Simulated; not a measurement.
These are results of DFT PBE, scalar-relativistic, plane waves, PAW, and for the lanthanide a 4f-in-core norm-conserving potential, not measurements. Settings: cutoff 690 eV, Γ-centred meshes spaced at most about 0.3 Å⁻¹, and about 0.25 Å⁻¹ or finer for metals (2π included), Gaussian smearing. No spin polarisation.

All energies are static (0 K, no zero-point motion).

Problem. Which of these relaxed structures of TmSn4Br is the lowest in energy?
A.

```xyz
6
Lattice="0.0000 4.3719 4.3719 4.3719 0.0000 4.3719 4.3719 4.3719 0.0000" Properties=species:S:1:pos:R:3 pbc="T T T"
Tm    2.1860    2.1860    2.1860
Sn    5.4672    5.4672    7.6485
Sn    5.4672    7.6485    5.4672
Sn    7.6485    5.4672    5.4672
Sn    7.6485    7.6485    7.6485
Br    4.3719    4.3719    4.3719
```

B.

```xyz
6
Lattice="6.0473 0.0000 0.0000 -3.0236 5.2371 0.0000 0.0000 0.0000 9.4542" Properties=species:S:1:pos:R:3 pbc="T T T"
Tm    0.0000    0.0000    2.7150
Sn    3.0236    0.0000    1.4769
Sn   -1.5118    2.6185    1.4769
Sn    1.5118    2.6185    1.4769
Sn    0.0000    0.0000    8.9785
Br    0.0000    0.0000    5.2935
```

Solution. A. The other, B, lies 80 meV/atom higher. Forms: A F-43m; B P6mm. Both come from invented guesses. The lowest form computed isn't among them: it has space group P6/mmm (No. 191), 26.7 Å³/atom and lies 103 meV/atom below the best shown.

No dispersion correction is applied, so the spacing and binding between layers, chains or molecules are poorly described (P6mm), and this can change margins and order among such cells. Cells relaxed within their symmetry can be saddle points. Some types were kept out of the candidates beforehand, so the set may lack a known form.

The lanthanide is trivalent by construction, without f bands, f moments or other valences.
